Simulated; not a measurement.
Below is a relaxed structure of AsSe3. The cell was found from a proposed guess, not taken from experiment.

All numbers below come from DFT PBE, scalar-relativistic, plane waves, PAW. Cutoff 420 eV, Γ-centred mesh, Gaussian smearing, no spin polarisation.

```xyz
8
Lattice="5.8910 0.0000 0.0000 0.0000 3.8880 0.0000 -1.2389 0.0000 10.8743" Properties=species:S:1:pos:R:3 pbc="T T T"
As    3.1405    0.9720    6.7620
As    1.5117    2.9160    4.1123
Se    2.3952    2.9160    8.5421
Se    4.3257    2.9160    9.9615
Se    3.7794    2.9160    4.8887
Se    2.2569    0.9720    2.3322
Se    0.3264    0.9720    0.9128
Se    0.8728    0.9720    5.9856
```

The zero of energy is the elements' standard structures at the same level; no fitted shifts are applied.

Q: What space group does it have?

A: P2_1/m (No. 11). Conventional cell: a = 5.891 Å, b = 3.888 Å, c = 10.945 Å, β = 96.5°. As is surrounded by 1 Se at 2.40 Å and 4 Se at 2.74–2.77 Å; Se on its first site is surrounded by 1 Se at 2.40 Å and 2 As at 2.74 Å; around Se on its second site lie 1 Se at 2.40 Å and 2 Se at 2.75 Å; Se on its third site is surrounded by 1 As at 2.40 Å and 2 As at 2.77 Å.

Q: How far does it lie from the elements in energy?

A: +0.05 eV/atom. It can't be a ground state, since the elements alone are lower.

Q: Is it a metal?

A: Yes, bands cross the Fermi level on the 6×8×4 mesh.

The last run used a 6×8×4 mesh (in the run's order of axes) for its 8-atom cell and Gaussian smearing of 0.10 eV. Weakly bound directions are ill-defined at this level, which has no dispersion term. The reference forms of As and Se are held partly by dispersion forces, which this level lacks. Symmetry constrained the relaxation, so the result can be a saddle point. Another cell of the same search, in R-3m, lies 55 meV/atom lower, so this cell isn't the stable form at this level.

Run times: 4 of the runs behind this (PBE cell relaxation; inputs of 8 atoms) needed 2.3 to 13 min of wall time each, on one thread of Intel Xeon Platinum 8375C (Ice Lake). Launch command: `dft run input.yaml --threads 1 --pin off --max-ram 2560MiB --backend cpu --events-out ev --progress --plain --runs-dir out`. The hosts were shared with other jobs. The program was a development build.
